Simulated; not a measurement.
Set up this calculation, as the native input.

```yaml
Task: elastic constants
Functional: PBEsol
Potentials_or_basis: built-in PAW
Cutoff: "420 eV (not typed: the program's choice for these potentials)"
k_mesh: 7 × 7 × 7
Occupations: fixed
Spin: no spin polarisation
Atoms_under_strain: relaxed
```

Crystal: GaF.

```
CELL_PARAMETERS angstrom
0.00000 2.57696 2.57696
2.57696 0.00000 2.57696
2.57696 2.57696 0.00000
ATOMIC_POSITIONS crystal
Ga 0.25000 0.25000 0.25000
F 0.00000 0.00000 0.00000
```

The cell was built by a generator and needn't be a form met in nature.

These files were run (other wordings do the same):

input.yaml

```yaml
crystal:
  lattice:
    - [0.0, 2.57696028, 2.57696028]
    - [2.57696028, 0.0, 2.57696028]
    - [2.57696028, 2.57696028, 0.0]
  atoms:
    - { symbol: Ga, position: [0.25, 0.25, 0.25] }
    - { symbol: F, position: [0.0, 0.0, 0.0] }
hamiltonian:
  xc: pbesol
  pseudopotentials: { kind: paw }
kpoints:
  mp_grid: { grid: [7, 7, 7] }
scf:
  occupations: { method: fixed }
output:
  forces: true
  stress: true
elastic:
  mode: relaxed_ion
  stencil: two_point
```

Potentials or basis: built-in PAW.

Command:

```console
$ dft run input.yaml --threads 2 --pin off --max-ram 5632MiB --backend cpu --events-out ev --progress --plain --runs-dir out
```

Results of the run:

| Item | Value |
| --- | --- |
| Pressure | 10.9 GPa |
| Band gap on the k mesh | 1.07 eV, direct |
| Elastic constants C11, C12, C44 | 54, 79, -61 GPa |
| Voigt bulk modulus | 71 GPa |

Caveat: the cell is more than 3 GPa from zero pressure, which shifts response properties; odd divisions of the mesh miss points on the zone boundary, where band edges often lie, so the gap on the mesh can be too wide; the elastic tensor has a negative eigenvalue, so either the cell is unstable as it stands or the mesh is too thin; the pressure holds a Pulay correction of +0.4 GPa for the finite cutoff; the PAW data sets come from PBE, with cores solved anew for the run's functional, which leaves a small shift of forces and pressure.

Wall time 20 s on 2 threads of Arm Neoverse N1 (shared host), peak memory 0.34 GiB.
